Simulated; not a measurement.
**Convergence notes, G0W0 on InGaN₂ (ordering on wurtzite)**

An ordered 4-atom cell of InGaN₂ on the wurtzite lattice (P3m1), relaxed with r2SCAN; one-shot G0W0 without spin-orbit coupling. No spin polarisation. The prototype was imposed, so other structures may be more stable.

```cif
data_structure
_symmetry_space_group_name_H-M 'P3m1'
_symmetry_Int_Tables_number 156
_cell_length_a 3.3594
_cell_length_b 3.3594
_cell_length_c 5.5048
_cell_angle_alpha 90.000
_cell_angle_beta 90.000
_cell_angle_gamma 120.000
_cell_volume 53.80
loop_
_atom_site_label
_atom_site_type_symbol
_atom_site_symmetry_multiplicity
_atom_site_Wyckoff_symbol
_atom_site_fract_x
_atom_site_fract_y
_atom_site_fract_z
_atom_site_occupancy
Ga1 Ga 1 b 0.33333 0.66667 0.00242 1
In1 In 1 c 0.66667 0.33333 0.50027 1
N1 N 1 b 0.33333 0.66667 0.35170 1
N2 N 1 c 0.66667 0.33333 0.89561 1
```

Gaps are read over the mesh points alone. G0W0 here is at a finite number of bands, screening cutoff and k mesh, not at the basis limit.
```tsv
start	potentials	frequency model	mesh	empty bands	screening cutoff (eV)	Kohn-Sham gap (eV)	G0W0 gap (eV)
r2SCAN	PAW	contour deformation	6×6×4	122	100	0.67	1.05
r2SCAN	PAW	contour deformation	6×6×4	295	180	0.67	1.15
r2SCAN	PAW	contour deformation	6×6×4	572	260	0.67	1.15
HSE06	PAW	contour deformation	6×6×4	295	180	1.41	1.64
PBE	PAW	contour deformation	6×6×4	295	180	0.35	0.87
PBE0	PAW	contour deformation	6×6×4	295	180	2.06	1.85
r2SCAN	PAW	Godby-Needs pole	6×6×4	295	180	0.67	1.14
r2SCAN	PAW	contour deformation	9×9×4	87	80	0.67	1.05
r2SCAN	norm-conserving	contour deformation	6×6×4	295	180	0.70	1.24
```

G0W0 moves the gap on the mesh from 0.67 eV (r2SCAN) to 1.15 eV (direct at Γ). Renormalisation factors Z lie between 0.69 and 0.76.

Raising bands and cutoff together moves the gap by +0.10 eV (100 to 180 eV), then 0.00 eV (180 to 260 eV); the last step is small, which bounds nothing strictly. Starting from HSE06 (1.41 eV against r2SCAN's 0.67 eV) gives 1.64 eV, +0.49 eV from G0W0@r2SCAN at the same screening cutoff. Starting from PBE (0.35 eV against r2SCAN's 0.67 eV) gives 0.87 eV, -0.28 eV from G0W0@r2SCAN at the same screening cutoff. Starting from PBE0 (2.06 eV against r2SCAN's 0.67 eV) gives 1.85 eV, +0.70 eV from G0W0@r2SCAN at the same screening cutoff. The Godby-Needs plasmon pole differs from contour deformation by -0.01 eV. Norm-conserving potentials (wave cutoff 1252 eV against 500 eV) shift the quasiparticle gap by +0.09 eV and the r2SCAN gap by +0.03 eV. r2SCAN runs take a wave cutoff of 500 eV.

The program warns that the k mesh is coarse for exact exchange in some of these runs, so their gaps aren't converged.

With a shallow d shell on the cation, G0W0 converges slowly in bands and cutoff, so these values are in doubt.

Timing: 9 timed runs behind this (inputs of 4 atoms) took 13 to 61 s of wall time each (median 33 s), on one NVIDIA H100 GPU, with 2 threads of AMD EPYC 7R13 (Zen 3). The hosts were shared, so the times are rough. The program was a development build.
